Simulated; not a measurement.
All numbers below come from DFT PBE, scalar-relativistic, plane waves, PAW. Settings: cutoff 420 eV, Γ-centred meshes spaced at most about 0.3 Å⁻¹, and about 0.25 Å⁻¹ or finer for metals (2π included), Gaussian smearing. No spin polarisation.

These are static total energies at zero pressure.

**Question.** Order these relaxed structures of GaBi2O3 by energy, lowest first, with the energy over the lowest of them.
A. Space group Immm (No. 71), orthorhombic, a = 3.556 Å, b = 3.798 Å, c = 14.856 Å. Ga is surrounded by 2 O at 1.90 Å; Bi is surrounded by 1 O at 2.25 Å, 4 O at 2.65 Å and 2 O at 2.93 Å; O on a site of symmetry mm2 has 1 Bi at 2.25 Å and 4 Bi at 2.65 Å; O on a site of symmetry mmm has 2 Ga at 1.90 Å and 4 Bi at 2.93 Å.
B. Space group P-4m2 (No. 115), tetragonal, a = 3.182 Å, c = 10.978 Å. Ga is surrounded by 4 O at 1.90 Å; Bi has 1 O at 2.08 Å; around O on a site of symmetry 2mm lie 2 Ga at 1.90 Å; O on a site of symmetry -4m2 has 2 Bi at 2.08 Å.

**Answer.** B (0 meV/atom), A (202 meV/atom). Counting O atoms around Bi and Ga (those within 1.25 times the shortest such distance or 1.15 times the sum of covalent radii, 1.27 where that leaves under three; a plus sign parts nearer from farther groups): B has Ga 4, Bi 1; A has Ga 2, Bi 1+4. Both come from invented guesses.

No dispersion correction is applied, so the spacing and binding between layers, chains or molecules are poorly described (Immm), and this can change margins and order among such cells. These runs have no spin–orbit coupling, which can matter for Bi. In P-4m2, Immm an odd number of electrons in the primitive cell allows no gap without spin; a larger cell or a magnetic state could open one. Cells relaxed within their symmetry can be saddle points. Some types were kept out of the candidates beforehand, so the set may lack a known form.
